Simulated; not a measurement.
Will it converge? LuAu

We look at LuAu: a randomly packed, unrelaxed cell, with 2 atoms per cell.

```
Au Lu
1.0
     3.39241    0.03819    0.14331
    -0.15703    3.60301    0.54020
    -0.36302    0.00673    3.87655
Au Lu
1 1
Direct
  0.16480 0.13964 0.71162
  0.67143 0.74447 0.25734
```

Numbers behind element symbols give the atom's place in this list.

Computed with DFT, PBE, PAW, plane waves, scalar-relativistic.

- Plane-wave cutoff: 420 eV
- k-point mesh: 8×7×7 (Γ-centred)
- Occupations: Gaussian smearing, 0.1 eV
- Spin: off

The starting density is a sum of atomic densities corrected by a trained network, so it is already close to self-consistency.

Default run: converged in 7 iterations, with no gap on the k-mesh. The search for lower states is off, and runs that name a mixer don't switch to direct minimisation.

Q: Outcome with MSR1 mixing, preconditioner none (limit 70 iterations)?

A: Converged in 7 iterations: the same free energy.

Q: Change to Anderson, β 1.0, history 4, no preconditioner (limit 70 iterations). Does it converge, and to what?

A: Converged in 9 iterations: the same free energy.

Q: Outcome with linear mixing, β 0.9, no preconditioner (limit 70 iterations)?

A: Cut off at the time limit after 24 iterations. The run falls into a cycle of 2 steps and the residual stays around 2e+04 eV: the energy estimate swings by 1500 eV, as each step overshoots and the next one undoes it.

Q: What happens with fixed occupations (limit 70 iterations)?

A: Converged in 7 iterations: free energy shifted by +116 meV/atom, zero-width estimate shifted by +115 meV/atom, but the bands overlap, so whole fillings don't suit this cell, forces change by up to 0.320 eV/Å, pressure -0.7 GPa against -1.7.

Q: Change to linear mixing, β 0.7, Kerker (limit 70 iterations). Does it converge, and to what?

A: Cut off at the time limit after 59 iterations. The run falls into a cycle of 2 steps and the residual stays around 2e+03 eV: the energy estimate swings by 630 eV, as each step overshoots and the next one undoes it.

Cost: 6 timed runs behind this (inputs of 2 atoms; 2 unconverged or failed) lasted 13 s to 6.4 min of wall time each (median 18 s), on 2 threads of Arm Neoverse V1. Launch command: `dft run input.yaml --threads 2 --pin off --max-ram 5120MiB --backend cpu --events-out ev --progress --plain --runs-dir out`. The hosts were shared, and the program was a development build.
